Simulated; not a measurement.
Relaxed bulk LuHg, space group Pm-3m (No. 221):

```yaml
crystal:
  lattice:
    - [3.58967, 0.00000, 0.00000]
    - [0.00000, 3.58967, 0.00000]
    - [0.00000, 0.00000, 3.58967]
  atoms:
    - { symbol: Lu, position: [0.00000, 0.00000, 0.00000] }
    - { symbol: Hg, position: [0.50000, 0.50000, 0.50000] }
```

Miller indices refer to the conventional cell of Pm-3m (No. 221), a = 3.590 Å, b = 3.590 Å, c = 3.590 Å, α = 90.00°, β = 90.00°, γ = 90.00°.

Consider the (110) slab of 4 planes, 7.6 Å thick with 15 Å of vacuum as cut; outer planes LuHg (top) and LuHg (bottom), all atoms relaxed.

Computed with an electronic-structure code, DFT PBEsol, scalar-relativistic, plane waves, PAW. Settings: cutoff 420 eV, Γ-centred mesh 10×7×1 on the computed 8-atom cell, Gaussian smearing of 0.10 eV; no spin polarisation. The cell repeats along c with a dipole correction in the vacuum.

Q: Predict the surface energy (mean of both faces).

A: 1.12 J/m².

Q: Give the work function.

A: 3.86 eV.

Q: The top two planes lie 2.538 Å apart in the bulk. How does relaxation change this?

A: The spacing becomes 2.529 Å (-0.4 %), and the top plane rumples by 0.010 Å.

Slabs this thin can still miss converged surface energies by a few hundredths of a J/m² and work functions by about a tenth of an eV.

Spin-orbit coupling is left out, which matters for the bands of heavy elements. The CsCl structure is a prototype's; whether LuHg takes it wasn't checked.

γ = (E_slab − N·E_bulk)/2A = 2.547 eV / (2 × 18.22 Å²) = 69.9 meV/Å² = 1.12 J/m², with N = 8 atoms. The cut crosses 4 bonds a cell (neighbours within 10 % of the shortest distances), so each costs 0.64 eV on this count.

The (110) cut barely disturbs the lattice: the outer spacing shrinks by only 0.4 % and the top plane rumples by 0.010 Å. This fits the geometry of the plane, which is the most densely packed in the CsCl structure and holds Lu and Hg in equal number. Each surface atom keeps its four unlike neighbours within the plane and the two below, losing only the two above, and no polar stacking drives a larger reconstruction. Lu probably gives up some charge to the more electronegative Hg, but with both species in the same plane this creates little net dipole along the normal. The work function of 3.86 eV accordingly falls between those of the two elemental metals. The 0.64 eV per crossed bond is best read as an average cost of lost coordination, since metallic bonding is delocalised and the like-atom contacts also cut are folded into it. With a single stoichiometric termination computed, the results don't show whether Hg enrichment would lower the surface energy.

Wall-clock times, where recorded: PBEsol cell relaxation (2 atoms), 8.9 s; PBEsol single point (2 runs, 2 to 8 atoms), 2.5 to 60 s each; PBEsol relaxation (8 atoms), 2 min. They ran on 4 threads of Arm Neoverse V1. Launch command: `dft run input.yaml --threads 4 --pin off --max-ram 10240MiB --backend cpu --events-out ev --progress --plain --runs-dir out`. Each time covers all that its run computed. The hosts were shared, so the times are rough. The program was a development build.
